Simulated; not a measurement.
CaEu6Sb6Au5: frames of a relaxation, Ca_Au, charge +0, atoms relaxed at the host's cell

Level of theory: PBE, collinear spin, scalar-relativistic; plane waves to 420 eV (PAW set soft_2), k-mesh 3×3×3.

Positions in Å and forces in eV/Å; free energies count from the last frame.

```
18
Lattice="-7.108 4.104 0.000 0.000 -8.207 0.000 0.000 0.000 8.373" Properties=species:S:1:pos:R:3:forces:R:3 pbc="T T T" step=1 dE=0.934eV
Eu   -4.739    0.000    0.000   -0.387    0.178   -0.186
Eu    0.000    0.000    0.000    0.382    0.189   -0.239
Eu   -2.369   -4.104    0.000   -0.009   -0.341   -0.114
Eu   -2.369   -4.104    4.187   -0.012   -0.365    0.141
Eu   -4.739    0.000    4.187   -0.366    0.191    0.202
Eu   -7.108   -4.104    4.187    0.359    0.206    0.260
Ca   -2.346   -1.282    2.094   -0.554   -1.743   -0.010
Au   -4.739    2.736    2.093    0.049   -0.129   -0.004
Au   -7.108   -1.368    2.093   -0.089    0.046   -0.003
Au    0.000   -2.736    6.280    0.044   -0.029    0.004
Au   -2.369    1.368    6.280   -0.002    0.054    0.001
Au   -4.739   -2.736    6.280   -0.040   -0.024    0.004
Sb   -2.369   -1.368    6.280    0.001    0.011    0.008
Sb   -4.739    2.736    6.280    0.004   -0.010    0.006
Sb   -7.108   -1.368    6.280   -0.010    0.000    0.006
Sb   -0.025   -2.723    2.120    1.063   -0.648   -0.047
Sb   -2.369    1.315    2.079   -0.034    2.589    0.015
Sb   -4.757   -2.754    2.117   -0.400   -0.174   -0.043
```

```
18
Lattice="-7.108 4.104 0.000 0.000 -8.207 0.000 0.000 0.000 8.373" Properties=species:S:1:pos:R:3:forces:R:3 pbc="T T T" step=6 dE=0.098eV
Eu   -4.983    0.143   -0.037   -0.071    0.037    0.083
Eu    0.244    0.144   -0.040    0.070    0.037    0.081
Eu   -2.371   -4.385   -0.034    0.000   -0.083    0.097
Eu   -2.371   -4.157    4.243   -0.001    0.101   -0.108
Eu   -4.787    0.029    4.243    0.078   -0.058   -0.096
Eu   -7.061   -4.073    4.245   -0.085   -0.060   -0.092
Ca   -2.363   -1.357    1.316   -0.079   -0.125   -0.168
Au   -4.738    2.738    2.073    0.024   -0.024    0.053
Au   -7.112   -1.367    2.072   -0.024    0.009    0.054
Au   -0.036   -2.713    6.367    0.039   -0.022   -0.031
Au   -2.371    1.328    6.370    0.001    0.044   -0.033
Au   -4.705   -2.713    6.367   -0.036   -0.022   -0.034
Sb   -2.371   -1.367    6.460    0.000    0.002   -0.049
Sb   -4.739    2.738    6.224    0.001   -0.003   -0.005
Sb   -7.110   -1.365    6.225   -0.001    0.000   -0.005
Sb    0.011   -2.740    2.242   -0.061    0.016    0.097
Sb   -2.370    1.369    2.259   -0.012    0.067    0.082
Sb   -4.758   -2.744    2.243    0.156    0.084    0.072
```

```
18
Lattice="-7.108 4.104 0.000 0.000 -8.207 0.000 0.000 0.000 8.373" Properties=species:S:1:pos:R:3:forces:R:3 pbc="T T T" step=17 dE=0.000eV
Eu   -5.093    0.206    0.044    0.000    0.000    0.000
Eu    0.352    0.206    0.044    0.000    0.000   -0.001
Eu   -2.370   -4.510    0.044    0.000    0.000    0.000
Eu   -2.370   -4.158    4.207    0.000    0.001   -0.002
Eu   -4.788    0.029    4.207    0.001    0.000   -0.001
Eu   -7.061   -4.074    4.207   -0.001   -0.001   -0.001
Ca   -2.370   -1.366    0.828    0.000    0.000   -0.002
Au   -4.740    2.737    2.201    0.001    0.000   -0.001
Au   -7.109   -1.366    2.201   -0.001    0.000   -0.001
Au   -0.081   -2.688    6.550   -0.003    0.002   -0.006
Au   -2.370    1.277    6.550    0.000   -0.003   -0.006
Au   -4.659   -2.688    6.550    0.003    0.002   -0.006
Sb   -2.370   -1.366    6.047   -0.001    0.000   -0.001
Sb   -4.740    2.737    6.202    0.000    0.000    0.008
Sb   -7.109   -1.366    6.202    0.000    0.000    0.008
Sb   -0.098   -2.678    2.250    0.001   -0.001    0.004
Sb   -2.370    1.257    2.250    0.000    0.002    0.004
Sb   -4.643   -2.678    2.250   -0.001   -0.001    0.004
```

Caveats: 4f shell without a U, which puts 4f levels too near the Fermi level; open f or d shells may hold a state above the lowest.

Wall-clock times: PBE single point (18 atoms), 33 s; PBE cell relaxation (2 runs, 6 atoms), 44 to 45 s each; PBE relaxation (18 atoms), 35 min. They ran on 8 threads of Arm Neoverse V1. Launch command: `dft run input.yaml --threads 8 --pin off --max-ram 14336MiB --backend cpu --events-out ev --progress --plain --runs-dir out`. The times give a sense of scale, and aren't a controlled comparison. The machines were shared, so the times are rough. The program was a development build.
